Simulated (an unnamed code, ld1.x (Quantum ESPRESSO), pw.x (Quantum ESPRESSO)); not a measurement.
pw.x on diamond K: one setting changed

Potential: norm-conserving Troullier–Martins (Kleinman–Bylander form), ld1.x (Quantum ESPRESSO) 7.5, LDA (PW92); core [Ar], reference 4s1 4p0; waves: 4p (bound, empty): rc 3.65 bohr; 3d channel at -0.2 Ry: rc 3.50 bohr; 4s (bound): rc 3.55 bohr; local part: the s channel; core correction: Bessel-smoothed model core inside 1.90 bohr.

The reference run (k-mesh 8³, cutoffs 50/200 Ry, Fermi–Dirac 0.01 Ry, mixing_beta 0.4, conv_thr 1e-9, no spin) gives -0.02 GPa at 96.222 Å³/atom, where all-electron LAPW gives -0.00 GPa. This run, with its own iteration cap, changes k-mesh points per axis to 1, a wrong or extreme entry chosen on purpose.

```
&control
  calculation='scf', prefix='x', pseudo_dir='./', outdir='./tmp', tstress=.true., disk_io='none'
/
&system
  ibrav=0, nat=2, ntyp=1, ecutwfc=50, ecutrho=200, nbnd=8,
  occupations='smearing', smearing='fd', degauss=0.01
/
&electrons
  conv_thr=1e-09, mixing_beta=0.4, electron_maxstep=70
/
ATOMIC_SPECIES
K 1.0 K.UPF
CELL_PARAMETERS angstrom
  0.00000000 4.58238379 4.58238379
  4.58238379 0.00000000 4.58238379
  4.58238379 4.58238379 0.00000000
ATOMIC_POSITIONS crystal
K 0.0000 0.0000 0.0000
K 0.2500 0.2500 0.2500
K_POINTS automatic
1 1 1 0 0 0
```

```bash
pw.x < K.scf.in > K.scf.out
```

**Question.** How does the run end?

**Answer.** It converges in 16 iterations; the free energy moves by -1.06 eV/atom and the pressure by -1.51 GPa. The result is not a property of the crystal.

```
Message from routine setup:
     using ibrav=0 with symmetry is DISCOURAGED, use correct ibrav instead
     lattice parameter (alat)  =      12.2463  a.u.
     unit-cell volume          =    1298.6765 (a.u.)^3
     number of electrons       =         2.00
     number of Kohn-Sham states=            8
     kinetic-energy cutoff     =      50.0000  Ry
     charge density cutoff     =     200.0000  Ry
     scf convergence threshold =      1.0E-09
     Exchange-correlation= PW
     number of k points=     1  Fermi-Dirac smearing, width (Ry)=  0.0100
     iteration #  1     ecut=    50.00 Ry     beta= 0.40
     total energy              =     -21.31119134 Ry
     estimated scf accuracy    <       0.00303125 Ry
     iteration #  2     ecut=    50.00 Ry     beta= 0.40
     total energy              =     -21.31106098 Ry
     estimated scf accuracy    <       0.00084632 Ry
     iteration #  3     ecut=    50.00 Ry     beta= 0.40
     total energy              =     -21.31121028 Ry
     estimated scf accuracy    <       0.00000231 Ry
     [... 10 iterations left out ...]
     iteration # 14     ecut=    50.00 Ry     beta= 0.40
     total energy              =     -21.31122461 Ry
     estimated scf accuracy    <       0.00000004 Ry
     iteration # 15     ecut=    50.00 Ry     beta= 0.40
     total energy              =     -21.31122461 Ry
     estimated scf accuracy    <       0.00000002 Ry
     iteration # 16     ecut=    50.00 Ry     beta= 0.40
     the Fermi energy is    -0.7405 ev
!    total energy              =     -21.31122461 Ry
     estimated scf accuracy    <          3.4E-10 Ry
     smearing contrib. (-TS)   =      -0.00000019 Ry
     The total energy is F=E-TS. E is the sum of the following terms:
     one-electron contribution =       0.29815307 Ry
     hartree contribution      =       0.00379432 Ry
     xc contribution           =     -20.99110022 Ry
     ewald contribution        =      -0.62207160 Ry
     convergence has been achieved in  16 iterations
          total   stress  (Ry/bohr**3)                   (kbar)     P=      -15.27
     Message from routine punch:
     Nothing written, as per user request (disk_io='none')
```

The run took about 3 s on one core of a shared host (Neoverse-V1, 32 threads, 247 GiB, load 32).
